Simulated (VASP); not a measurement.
Runs of VASP 6.6.1 on NbTe2. Symmetry: P-3m1, No. 164, trigonal system. The conventional cell has a = 4.063 Å, b = 4.063 Å, c = 6.554 Å, α = 90.00°, β = 90.00°, γ = 120.00°. Nb (site symmetry -3m) is surrounded by 6 Te at 2.87 Å. Te (site symmetry 3m) is surrounded by 3 Nb at 2.87 Å. Measurements of this composition are mostly on another form, of space group No. 12.

| spin | U | gap on the mesh (eV) | pressure (GPa) | moment (μB) | largest force (eV/Å) |
| --- | --- | --- | --- | --- | --- |
| collinear, ferromagnetic start | Nb d U = 5 eV | none | -0.5 | 1.03 | 0.41 |
| collinear, random start | Nb d U = 4 eV | none | -2.4 | 0.00 | 0.34 |
| collinear, ferromagnetic start | Nb d U = 4 eV | none | (a) | 1.07 | 0.36 |
| collinear, random start | Nb d U = 5 eV | none | -0.5 | 1.03 | 0.41 |
| collinear, zero start | Nb d U = 4 eV | none | -2.4 | 0.00 | 0.34 |

Alike in all rows: task single point; level PBE+U; potentials or basis VASP PAW PBE potentials, release 64 (Nb_sv, Te); cell as given; k mesh 5 × 5 × 3; cutoff (eV) 520; smearing gaussian 0.05 eV.

Problem. Fill in the values left out.

Solution. (a) -0.6.

Caveats: this functional lacks dispersion, which binds the layers, so the pressure and a relaxed spacing across them are unreliable; the U is typed as a test and isn't derived for this compound.

A k mesh can miss the band edges, and the runs leave out spin-orbit coupling on Nb, Te.

A gap of «none» marks a metal or a gap under the smearing width.

Time and hardware: 5 timed runs behind this (PBE+U single point; inputs of 3 atoms) took 71 s to 3 min of wall time each (median 98 s), on one MPI rank of Intel Xeon Platinum 8259CL (Skylake/Cascade Lake). Launch command: `mpirun -np 1 vasp_std > vasp.out`. The hosts were shared, so the times are rough.
